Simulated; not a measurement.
**Sn3GeO8: computed properties**

All numbers below come from DFT PBE, scalar-relativistic, plane waves, PAW.

Plane waves to 420 eV, a k mesh through Γ of 6×6×4 on the computed 12-atom cell and Gaussian smearing (0.02 eV); no spin polarisation.

The structure is relaxed at this level of theory with its symmetry kept, and needn't be the ground state of this composition.

Space group Cmmm (No. 65), orthorhombic, a = 6.692 Å, b = 6.721 Å, c = 6.319 Å. Around Sn on a site of symmetry mmm lie 6 O at 2.06–2.10 Å; Sn on a site of symmetry mm2 is surrounded by 6 O at 2.07–2.10 Å; Ge is surrounded by 6 O at 1.94–1.96 Å; O on a site of symmetry 2mm is surrounded by 1 Ge at 1.96 Å and 2 Sn at 2.07 Å; O on a second site of symmetry 2mm is surrounded by 3 Sn at 2.06–2.07 Å; O on a site of symmetry m is surrounded by 1 Ge at 1.94 Å and 2 Sn at 2.10 Å.

```json
{"Volume per atom": "11.84 Å³", "Formation energy from the elements' standard states (uncorrected)": "-1.579 eV/atom", "Kohn–Sham band gap": "0.63 eV", "Orbital (Löwdin) character of the top 1 eV of the valence band": "O 2p 98 %", "Orbital (Löwdin) character of the lowest 1 eV of the conduction band": "Sn 5s 38 %, O 2s 24 %, O 2p 21 %, Ge 4s 13 %"}
```

The cell was found from a structure generator's guess, not taken from experiment. Kohn–Sham gaps at this level usually fall short of measured ones. Löwdin shares on free-atom orbitals overweight diffuse shells in the empty bands.

Wall-clock times with 12 atoms in the input, where recorded: PBE cell relaxation, 4.3 s; PBE single point, 11 s. They ran on 4 threads of AMD EPYC 9R45 (Zen 5). Launch command: `dft run input.yaml --threads 4 --pin off --max-ram 8192MiB --backend cpu --events-out ev --progress --plain --runs-dir out`. The times give a sense of scale, and aren't a controlled comparison. The hosts were shared, so the times are rough. The program was a development build.
